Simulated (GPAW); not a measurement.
TiP:

```
CELL_PARAMETERS angstrom
0.00000 2.77530 2.77530
2.77530 0.00000 2.77530
2.77530 2.77530 0.00000
ATOMIC_POSITIONS crystal
Ti 0.50000 0.50000 0.50000
P 0.25000 0.25000 0.25000
```

The cell was built by a generator and needn't be a form met in nature.

Base run:

| Quantity | Value |
| --- | --- |
| Program | GPAW 26.7.0 |
| Functional | PBE |
| Potentials or basis | GPAW PAW data sets (gpaw-data 1.2.1) |
| Cutoff | 600 eV |
| Basis | pw |
| k mesh | 8 × 8 × 8 |
| Occupations | fermi-dirac, width 0.05 eV |
| Spin | no spin polarisation |

Its results: pressure -0.1 GPa.

Q: The run is repeated on the same cell with these changes: functional from PBE to r2SCAN. What comes out?

A: Pressure -0.7 GPa.

Caveats: the PAW data sets were made with another functional, which shifts forces and pressure a little (some runs).

Not every run made on this cell is shown here.

Wall times with 2 atoms in the input: PBE single point, 20 s on one thread of Arm Neoverse V1; r2SCAN band structure, 3.1 min on one thread of Intel Xeon Platinum 8259CL (Skylake/Cascade Lake). Each time covers all that its run computed. The hosts were shared, so the times are rough.
